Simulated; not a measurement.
Ir₄Ru: rattling a relaxed structure

It was reached by relaxing an invented guess, and it needn't be the stable form of this composition.

These are results of DFT PBE, scalar-relativistic, plane waves, PAW, not measurements. Cutoff 420 eV; k points 12×12×12 on the computed 5-atom cell (Γ-centred); Gaussian smearing, width 0.10 eV; no spin polarisation.

The cell below (5 atoms, space group I4/m (No. 87)) is relaxed within its symmetry.

```cif
data_structure
_symmetry_space_group_name_H-M 'P 1'
_symmetry_Int_Tables_number 1
_cell_length_a 4.7233
_cell_length_b 4.7233
_cell_length_c 4.7233
_cell_angle_alpha 99.595
_cell_angle_beta 99.595
_cell_angle_gamma 131.808
_cell_volume 71.70
loop_
_atom_site_label
_atom_site_type_symbol
_atom_site_fract_x
_atom_site_fract_y
_atom_site_fract_z
_atom_site_occupancy
Ru1 Ru 0.50000 0.50000 0.00000 1
Ir1 Ir 0.10130 0.70112 0.80242 1
Ir2 Ir 0.70112 0.89870 0.59982 1
Ir3 Ir 0.29888 0.10130 0.40018 1
Ir4 Ir 0.89870 0.29888 0.19758 1
```

For the test a repeat of it with 10 atoms (edges 3.86, 4.72, 8.62 Å) was strained at random (σ = 1.5 % a component), the atoms were moved at random (σ = 0.10 Å), and all was relaxed again on a coarse 6×6×4 mesh (in the run’s order of axes) with 0.20 eV smearing, with no symmetry imposed.

These runs have no spin–orbit coupling, which can matter for Ir.

Problem. Does it come back?

Solution. It returns, within 1 meV/atom of the unmoved cell on that mesh and with the same symmetry when read at 0.1 Å. No instability shows in this cell; modes of other wave vectors, which need another repeat, aren't tested.

Wall times, where recorded: PBE single point (10 atoms), 31 s; PBE cell relaxation (2 runs, 5 to 10 atoms), 3.2 to 8.7 min each. They ran on one thread of Intel Xeon at 2.7 GHz. Launch command: `dft run input.yaml --threads 1 --pin off --max-ram 2560MiB --backend cpu --events-out ev --progress --plain --runs-dir out`. The times give a sense of scale, and aren't a controlled comparison. The hosts were shared with other jobs. The program was a development build.
